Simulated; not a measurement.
A crystal relaxed with r2SCAN has space group I-42m (No. 121) and a = 5.250 Å, c = 10.302 Å.

```json
{"atom": "N", "site": "4d", "x": "0.5000", "y": "0.0000", "z": "0.2500"}
{"atom": "Xx", "site": "8i", "x": "0.2757", "y": "0.7243", "z": "0.1354"}
{"atom": "N", "site": "2b", "x": "0.5000", "y": "0.5000", "z": "0.0000"}
{"atom": "P", "site": "2a", "x": "0.0000", "y": "0.0000", "z": "0.0000"}
```

The r2SCAN gap is indirect, 0.01 eV (N–Γ (0.90 of the way from N) to Γ), below the direct gap of 0.03 eV at Γ. (This is within a few times the smearing of 0.02 eV, so the filling near the edges can be smeared.) Least and direct gap differ so little that the kind isn't settled. The HSE06 gap is direct at Γ: 0.28 eV. With PBE the valence top lies at N–Γ (0.90 of the way from N) and the conduction bottom at Γ, 0.01 eV higher; the smallest vertical gap, at Γ, is 0.02 eV. (With 0.02 eV of smearing so small a gap leaves both edges partly filled, and it could close between the points sampled.) Least and direct gap differ so little that the kind isn't settled. Meshes: r2SCAN 8×8×8, HSE06 4×4×4, PBE 8×8×8.

Question: Which element is Xx?
A. In
B. B
C. Tl
D. Ga

Answer: A. Xx is In: In4PN3, ordered on the zincblende lattice (I-42m) with 8 atoms a cell. Around N lie 4 In at 2.21 Å; around In lie 3 N at 2.17–2.21 Å and 1 P at 2.48 Å; around N lie 4 In at 2.17 Å; around P lie 4 In at 2.48 Å.

The calculation is spin-unpolarised, and the structure need not be a phase that has been made.

No spin-orbit coupling is included; it can move band edges with weight on the heavy atoms by tenths of an eV.

Where an edge lies off the special points, it is a point of the mesh or the k point where a search put PBE's edge or least direct gap, reused for the other functionals, whose own edges may lie a little apart; PBE's own value is read along its path and can be a few hundredths of an eV high.

The meshes of the hybrids are coarse, so their gaps aren't converged to the digits shown.

Wall times with 8 atoms in the input: PBE band structure, 25 s on 2 threads; r2SCAN single point, 30 s on 2 threads; PBE relaxation, 56 s on 2 threads; r2SCAN relaxation, 67 s on 2 threads; HSE06 single point, 76 s on one NVIDIA H100 GPU, with 2 threads. They ran on 2 threads of AMD EPYC 7R13 (Zen 3), plus one NVIDIA H100 GPU for one of the runs. The times give a sense of scale, and aren't a controlled comparison. The hosts were shared with other jobs. The program was a development build.
